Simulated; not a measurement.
Crystal: TlS.

```xyz
2
Lattice="0.0000 2.9287 2.9287 2.9287 0.0000 2.9287 2.9287 2.9287 0.0000" Properties=species:S:1:pos:R:3 pbc="T T T"
Tl    0.0000    0.0000    0.0000
S     2.9287    2.9287    2.9287
```

The cell was built by a generator and needn't be a form met in nature.

| Quantity | Value |
| --- | --- |
| Program | unnamed code |
| Task | relaxation of cell and atoms |
| Functional | LDA |
| Potentials or basis | built-in PAW |
| Cutoff | 420 eV (not typed: the program's choice for these potentials) |
| k mesh | 6 × 6 × 6 |
| Occupations | fermi-dirac, width 0.05 eV |
| Spin | no spin polarisation |

At the start: volume 25.12 Å³/atom.

How do energy, volume and symmetry change on relaxing?

It ends after 5 steps and the volume is 22.84 Å³/atom (-9.1 %); space group Fm-3m (No. 225, to 0.05 Å).

The path:
| step | energy change (eV) | largest force (eV/Å) | volume (Å³) |
| --- | --- | --- | --- |
| 1 | 0.0000 | 0.0000 | 50.24 |
| 2 | -0.0633 | 0.0000 | 43.91 |
| 3 | -0.0769 | 0.0000 | 46.02 |
| 4 | -0.0775 | 0.0000 | 45.67 |
| 5 | -0.0768 | 0.0000 | 45.67 |

Final structure:
```
Tl S
1.0
     0.00000    2.83708    2.83708
     2.83708    0.00000    2.83708
     2.83708    2.83708    0.00000
Tl S
1 1
Direct
  0.00000 0.00000 0.00000
  0.50000 0.50000 0.50000
```

Caveat: the plane-wave basis is chosen anew once the cell has moved, so the energies of steps on either side of that aren't comparable; the PAW data sets come from PBE, with cores solved anew for the run's functional, which leaves a small shift of forces and pressure.

Time and hardware: the LDA cell relaxation behind this (2 atoms in its input) took 2.2 s (wall time) on 2 threads of Arm Neoverse V2, with a peak memory of 0.29 GiB. Command: `dft run input.yaml --threads 2 --pin off --max-ram 5632MiB --backend cpu --events-out ev --progress --plain --runs-dir out`. The host was shared with other jobs. The program was a development build.
